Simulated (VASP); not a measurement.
# Eu: Hubbard U by linear response

Eu, Im-3m (no. 229), 8 atoms in the cell. PBEsol, linear-response Hubbard U; PAW potentials Eu (PBE set).

Shifted element: Eu; Shifted shell (l): 3; Cell repeated: 2 × 2 × 2; Shifts (eV): -0.2, 0.2; Shifts on single spins too: yes.

## Input

INCAR.step1:
```
PREC = Accurate
ENCUT = 450
EDIFF = 1E-7
NELM = 200
ALGO = Normal
ISMEAR = 1
SIGMA = 0.1
LREAL = F
LASPH = T
LMAXMIX = 6
LORBIT = 11
LWAVE = T
LCHARG = T
GGA = PS
ISPIN = 2
MAGMOM = 7.5 7.5 7.5 7.5 7.5 7.5 7.5 7.5
AMIX = 0.2
BMIX = 1E-4
AMIX_MAG = 0.8
BMIX_MAG = 1E-4
```

INCAR.step2, as INCAR.step1 but for:
```
- LWAVE = T
- LCHARG = T
+ LWAVE = F
+ LCHARG = F
+ LDAU = T
+ LDAUTYPE = 3
+ LDAUL = 3 -1
+ LDAUU = -0.2 0
+ LDAUJ = -0.2 0
+ LDAUPRINT = 1
+ ISTART = 1
+ ICHARG = 11
```

INCAR.step3, as INCAR.step2 but for:
```
- ICHARG = 11
+ ICHARG = 1
```

INCAR.step4, as INCAR.step3 but for:
```
- LDAUU = -0.2 0
- LDAUJ = -0.2 0
- ICHARG = 1
+ LDAUU = 0.2 0
+ LDAUJ = 0.2 0
+ ICHARG = 11
```

INCAR.step5, as INCAR.step4 but for:
```
- ICHARG = 11
+ ICHARG = 1
```

INCAR.step6, as INCAR.step5 but for:
```
- LDAUU = 0.2 0
- LDAUJ = 0.2 0
- ICHARG = 1
+ LDAUU = -0.2 0
+ LDAUJ = 0 0
+ ICHARG = 11
```

INCAR.step7, as INCAR.step6 but for:
```
- ICHARG = 11
+ ICHARG = 1
```

INCAR.step8, as INCAR.step7 but for:
```
- LDAUU = -0.2 0
- ICHARG = 1
+ LDAUU = 0.2 0
+ ICHARG = 11
```

INCAR.step9, as INCAR.step8 but for:
```
- ICHARG = 11
+ ICHARG = 1
```

INCAR.step10, as INCAR.step9 but for:
```
- LDAUU = 0.2 0
- LDAUJ = 0 0
- ICHARG = 1
+ LDAUU = 0 0
+ LDAUJ = -0.2 0
+ ICHARG = 11
```

INCAR.step11, as INCAR.step10 but for:
```
- ICHARG = 11
+ ICHARG = 1
```

INCAR.step12, as INCAR.step11 but for:
```
- LDAUJ = -0.2 0
- ICHARG = 1
+ LDAUJ = 0.2 0
+ ICHARG = 11
```

INCAR.step13, as INCAR.step12 but for:
```
- ICHARG = 11
+ ICHARG = 1
```

KPOINTS:
```
k-points
0
Gamma
  4 4 4
```

POSCAR:
```
Eu
1.0
   -4.6060000000      4.6060000000      4.6060000000
    4.6060000000     -4.6060000000      4.6060000000
    4.6060000000      4.6060000000     -4.6060000000
Eu Eu
1 7
Direct
    0.0000000000      0.0000000000      0.0000000000
    0.0000000000      0.0000000000      0.5000000000
    0.0000000000      0.5000000000      0.0000000000
    0.0000000000      0.5000000000      0.5000000000
    0.5000000000      0.0000000000      0.0000000000
    0.5000000000      0.0000000000      0.5000000000
    0.5000000000      0.5000000000      0.0000000000
    0.5000000000      0.5000000000      0.5000000000
```

Commands (each step's output is kept before the next begins):
```
cat potpaw_PBE.64/Eu/POTCAR potpaw_PBE.64/Eu/POTCAR > POTCAR
cp INCAR.step1 INCAR
mpirun -np 8 vasp_std > vasp.out
cp CHGCAR CHGCAR.0
cp WAVECAR WAVECAR.0
cp INCAR.step2 INCAR
mpirun -np 8 vasp_std > vasp.out
cp CHGCAR.0 CHGCAR
cp WAVECAR.0 WAVECAR
cp INCAR.step3 INCAR
mpirun -np 8 vasp_std > vasp.out
cp CHGCAR.0 CHGCAR
cp WAVECAR.0 WAVECAR
cp INCAR.step4 INCAR
mpirun -np 8 vasp_std > vasp.out
cp CHGCAR.0 CHGCAR
cp WAVECAR.0 WAVECAR
cp INCAR.step5 INCAR
mpirun -np 8 vasp_std > vasp.out
cp CHGCAR.0 CHGCAR
cp WAVECAR.0 WAVECAR
cp INCAR.step6 INCAR
mpirun -np 8 vasp_std > vasp.out
cp CHGCAR.0 CHGCAR
cp WAVECAR.0 WAVECAR
cp INCAR.step7 INCAR
mpirun -np 8 vasp_std > vasp.out
cp CHGCAR.0 CHGCAR
cp WAVECAR.0 WAVECAR
cp INCAR.step8 INCAR
mpirun -np 8 vasp_std > vasp.out
cp CHGCAR.0 CHGCAR
cp WAVECAR.0 WAVECAR
cp INCAR.step9 INCAR
mpirun -np 8 vasp_std > vasp.out
cp CHGCAR.0 CHGCAR
cp WAVECAR.0 WAVECAR
cp INCAR.step10 INCAR
mpirun -np 8 vasp_std > vasp.out
cp CHGCAR.0 CHGCAR
cp WAVECAR.0 WAVECAR
cp INCAR.step11 INCAR
mpirun -np 8 vasp_std > vasp.out
cp CHGCAR.0 CHGCAR
cp WAVECAR.0 WAVECAR
cp INCAR.step12 INCAR
mpirun -np 8 vasp_std > vasp.out
cp CHGCAR.0 CHGCAR
cp WAVECAR.0 WAVECAR
cp INCAR.step13 INCAR
mpirun -np 8 vasp_std > vasp.out
```

## Result

- U (eV): 8.8
- Bare response (electrons/eV): 0.430
- Relaxed response (electrons/eV): 0.090

Electrons in the shifted shell, density kept fixed:

| Shift (eV) | Electrons |
|---|---|
| -0.20 | 6.565 |
| 0.00 | 6.680 |
| 0.20 | 6.737 |

Electrons in the shifted shell, density relaxed:

| Shift (eV) | Electrons |
|---|---|
| -0.20 | 6.662 |
| 0.00 | 6.680 |
| 0.20 | 6.698 |

Limits: The response at fixed density isn't linear: 0.57 electrons/eV below zero shift and 0.29 above; images of the shifted atom lie 8.0 Å apart, and larger cells weren't run; one step of the last printed digit moves U by about 0.3 eV.

VASP 6.6.1 took 7923 s on 8 cores (AMD EPYC 7571), a shared host.
